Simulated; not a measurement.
Method: DFT PBE, scalar-relativistic, plane waves, PAW. Settings: cutoff 420 eV, Γ-centred meshes spaced at most about 0.3 Å⁻¹ (2π included), Gaussian smearing. No spin polarisation.

All energies are static (0 K, no zero-point motion).

Two forms of ScAl2N3 were relaxed alike.

A.

```xyz
6
Lattice="3.2157 0.0000 0.0000 -1.6078 2.7849 0.0000 0.0000 0.0000 8.0023" Properties=species:S:1:pos:R:3 pbc="T T T"
Sc    0.0000    0.0000    7.9993
Al    0.0000    1.8566    5.2700
Al    1.6078    0.9283    2.7549
N     0.0000    1.8566    7.1732
N     1.6078    0.9283    4.6675
N     0.0000    0.0000    2.1434
```

B.

```xyz
12
Lattice="4.9381 -2.8398 0.0000 4.9381 2.8398 0.0000 0.0000 0.0000 5.0230" Properties=species:S:1:pos:R:3 pbc="T T T"
Sc    4.9381   -1.0093    0.1074
Sc    4.9381    1.0093    2.6189
Al    1.6909    0.9343    2.5370
Al    8.1852   -0.9343    0.0256
Al    8.1852    0.9343    2.5370
Al    1.6909   -0.9343    0.0256
N     1.7870    0.8608    0.6361
N     8.0892   -0.8608    3.1476
N     4.9381   -1.0844    2.9644
N     4.9381    1.0844    0.4529
N     8.0892    0.8608    0.6361
N     1.7870   -0.8608    3.1476
```

Problem. Which form is favoured at zero pressure, and by what margin per atom?

Solution. B is lower, by 96 meV/atom. A has Sc and Al ordered on zinc blende sites, space group P3m1 (No. 156), 11.9 Å³/atom and a gap of 2.94 eV on its mesh; B has Sc and Al ordered on wurtzite sites, space group Cmc2_1 (No. 36), 11.7 Å³/atom and a gap of 2.99 eV. In A, around Sc lie 4 N at 2.03–2.15 Å; around Al on its first site lie 4 N at 1.90–1.95 Å; N on its first site is surrounded by 1 Al at 1.90 Å and 3 Sc at 2.03 Å; 3 more sites not described. In B, Sc is surrounded by 4 N at 2.10–2.17 Å, 1 N at 2.86 Å, 8 Al at 3.09–3.25 Å and 2 Sc at 3.22 Å; around Al lie 4 N at 1.90–1.93 Å, 4 Sc at 3.09–3.25 Å, 6 Al at 3.11–3.24 Å and 1 N at 3.12 Å; around N on a site of symmetry 1 lie 3 Al at 1.90 Å and 1 Sc at 2.10 Å; 1 more site not described. Both come from invented guesses.

Kohn–Sham gaps at this level usually fall short of measured ones. Cells relaxed within their symmetry can be saddle points.
